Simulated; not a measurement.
# Is this La₃NO₂ structure a true minimum?

The structure comes from a generated guess, relaxed at this level; another structure or a mixture of phases may lie lower.

Method: DFT PBE, scalar-relativistic, plane waves, PAW. Plane waves to 420 eV, a k mesh through Γ of 12×12×4 on the computed 6-atom cell and Gaussian smearing (0.10 eV); no spin polarisation.

The cell below (6 atoms, space group P-3m1 (No. 164)) is relaxed within its symmetry.

```
La N O
1.0
     3.68576    0.00000    0.00000
    -1.84288    3.19196    0.00000
     0.00000    0.00000    9.01467
La N O
3 1 2
Direct
  0.33333 0.66667 0.16322
  0.66667 0.33333 0.83678
  0.00000 0.00000 0.50000
  0.00000 0.00000 0.00000
  0.33333 0.66667 0.65758
  0.66667 0.33333 0.34242
```

For the test a repeat of it with 12 atoms (edges 3.69, 3.69, 18.03 Å) was strained at random (σ = 1.5 % a component), the atoms were moved at random (σ = 0.05 Å), and all was relaxed again on a coarse 6×6×2 mesh (in the run’s order of axes) with 0.20 eV smearing, with no symmetry imposed.

Question: What happens?

Answer: It returns, within 1 meV/atom of the unmoved cell on that mesh and with the same symmetry when read at 0.1 Å. No instability shows in this cell; modes of other wave vectors, which need another repeat, aren't tested.

Wall time of the runs, where recorded: PBE single point (12 atoms), 3.8 s; PBE cell relaxation (2 runs, 6 to 12 atoms), 33 s to 1.8 min each. They ran on one thread of AMD EPYC 9R45 (Zen 5). The times give a sense of scale, and aren't a controlled comparison. The hosts were shared, so the times are rough. The program was a development build.
